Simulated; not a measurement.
B4SbAs3 as one 8-atom ordering (P-43m) on the zincblende lattice, relaxed with r2SCAN in a PAW code: it is cubic, P-43m (No. 215); a = 4.905 Å in the conventional setting, 14.76 Å³ an atom. Around As lie 4 B at 2.10 Å; around B lie 3 As at 2.10 Å and 1 Sb at 2.20 Å; around Sb lie 4 B at 2.20 Å. The primitive cell holds 8 atoms in 118.04 Å³. The calculation is non-magnetic, and the structure need not be a phase that has been made.

Computed values: Without spin-orbit coupling PBE's valence top is a threefold level at Γ and the gap is 1.008 eV; with it the level splits into four states above two, Δ₀ = 0.275 eV apart. HSE06 (4×4×4) gives a least gap of 1.60 eV and a least direct gap of 1.75 eV. r2SCAN's ε∞ is 9.85.

Problem. If the centre of gravity stays and the conduction band doesn't move, what gap follows with spin-orbit coupling?

Solution. The fourfold level rises by Δ₀/3 = 0.092 eV and the twofold one falls by 2Δ₀/3, so E_g ≈ 1.008 − 0.092 = 0.916 eV. The PBE+SOC run gives 0.928 eV, +0.011 eV from the estimate.

Problem. At what wavelength does absorption set in by HSE06, excitons left aside?

Solution. λ = 1239.84 eV nm/E: 775 nm for the least gap, where it needs phonons and is weak, and 708 nm for direct transitions.

Problem. What refractive index and reflectivity at normal incidence follow, below the gap and above the phonons?

Solution. n = √9.85 = 3.138; R = ((n − 1)/(n + 1))² = (2.138/4.138)² = 26.7 % a face.

Only the levels marked +SOC include spin-orbit coupling.

The meshes of the hybrids are coarse, so their gaps aren't converged to the digits shown.

Cost: 6 timed runs behind this (inputs of 8 atoms) took 2.1 to 35 s of wall time each (median 8.2 s), on 4 threads of AMD EPYC 9R45 (Zen 5). Of these: PBE band structure, 2.1 s; PBE relaxation, 3.8 s; r2SCAN relaxation, 7.4 s; HSE06 single point, 35 s. Launch command: `dft run input.yaml --threads 4 --pin off --max-ram 6451MiB --backend cpu --events-out ev --progress --plain --runs-dir out`. Each time covers all that its run computed. The hosts were shared, so the times are rough. The program was a development build.
